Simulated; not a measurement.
**NbSi: strain and displacement**

```
CELL_PARAMETERS angstrom
0.00000 2.57365 2.57365
2.57365 0.00000 2.57365
2.57365 2.57365 0.00000
ATOMIC_POSITIONS crystal
Nb 0.00000 0.00000 0.00000
Si 0.50000 0.50000 0.50000
```

Atom numbers follow the list: Nb1, Si2.

The cell was built from the rocksalt type and relaxed in the same program, and has space group Fm-3m; it needn't be a known or the stable phase.

Spin polarisation is left out, and whether a magnetic state lies lower isn't shown here.

The calculation used an electronic-structure code, DFT, PBE, PAW with the program's default frozen-core files, scalar-relativistic.

Sampling and basis: a Γ-centred 14×14×14 k mesh, Fermi–Dirac smearing of 0.05 eV, cutoff 420 eV, no spin polarisation.

The unchanged cell is at 0.03 GPa, so energy changes include a term −P ΔV where the volume moves.

In a metal, stresses and small energies carry noise from the k mesh.

x, y and z are the Cartesian axes of the cell as listed; fractional coordinates follow a strain, and an engineering shear is twice the off-diagonal strain component.

(1) One change gave: energy change +1.1 meV/atom; stress change (xx, yy, zz, yz, xz, xy) 0.01, 0.01, 0.01, 0.45, 0.45, 0.45 GPa, compression positive. Which change was it?
A. equal xy, yz and zx engineering shear strains of -1.5 %
B. atom 2 (Si) moved by (0.0289, 0.0289, 0.0289) Å
C. x and y strained by +1 %, z held

Results:

(1) A. For x and y strained by +1 %, z held: energy change +4.1 meV/atom; stress change (xx, yy, zz, yz, xz, xy) -3.78, -3.78, -0.96, 0.00, 0.00, 0.00 GPa, compression positive. For atom 2 (Si) moved by (0.0289, 0.0289, 0.0289) Å: energy change +6.6 meV/atom; stress change (xx, yy, zz, yz, xz, xy) 0.17, 0.17, 0.17, -0.08, -0.08, -0.08 GPa, compression positive; change of the force on Si2 (-0.303, -0.303, -0.303) eV/Å.

Timing: 4 timed runs behind this (inputs of 2 atoms) took 7.8 to 12 s of wall time each, on one thread (processor not recorded). The program was a development build.
